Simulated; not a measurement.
# Stability checks on a candidate for In₂S₃

The structure comes from a generated guess, relaxed at this level; another structure or a mixture of phases may lie lower.

Level of theory: DFT PBE, scalar-relativistic, plane waves, PAW. Settings of the last relaxation (5-atom cell): 420 eV, 12×12×4 k points, Gaussian smearing of 0.02 eV, no spin polarisation.

```cif
data_structure
_symmetry_space_group_name_H-M 'P-6m2'
_symmetry_Int_Tables_number 187
_cell_length_a 3.8429
_cell_length_b 3.8429
_cell_length_c 10.6395
_cell_angle_alpha 90.000
_cell_angle_beta 90.000
_cell_angle_gamma 120.000
_cell_volume 136.07
loop_
_atom_site_label
_atom_site_type_symbol
_atom_site_symmetry_multiplicity
_atom_site_Wyckoff_symbol
_atom_site_fract_x
_atom_site_fract_y
_atom_site_fract_z
_atom_site_occupancy
In1 In 2 g 0.00000 0.00000 0.32973 1
S1 S 2 i 0.66667 0.33333 0.78632 1
S2 S 1 d 0.33333 0.66667 0.50000 1
```

The zero of energy is the elements' standard structures at the same level; no fitted shifts are applied.

**Question.** These tests were run: energy against the elements; phonons on a 2×2×1 q mesh. What do they show?

**Answer.**

```
                       test                            result
energy against the elements                    −0.519 eV/atom
  phonons on a 2×2×1 q mesh  imaginary modes down to 26i cm⁻¹
```

It fails one test: phonons on a 2×2×1 q mesh. So it isn't even a local minimum.

No dispersion correction is applied, so the spacing and binding between layers, chains or molecules are poorly described. The reference form of S is held partly by dispersion forces, which this level lacks. The run for the phonons used a 12×12×4 k mesh.

Wall times, where recorded: PBE single point (5 atoms), 2.3 s; PBE cell relaxation (5 atoms), 21 s; PBE phonon run, 12 min. They ran on one thread of Intel Xeon 6975P-C (Granite Rapids). Launch command: `dft run input.yaml --threads 1 --pin off --max-ram 3072MiB --backend cpu --events-out ev --progress --plain --runs-dir out`. This isn't a like-for-like benchmark. The hosts were shared, so the times are rough. The program was a development build.
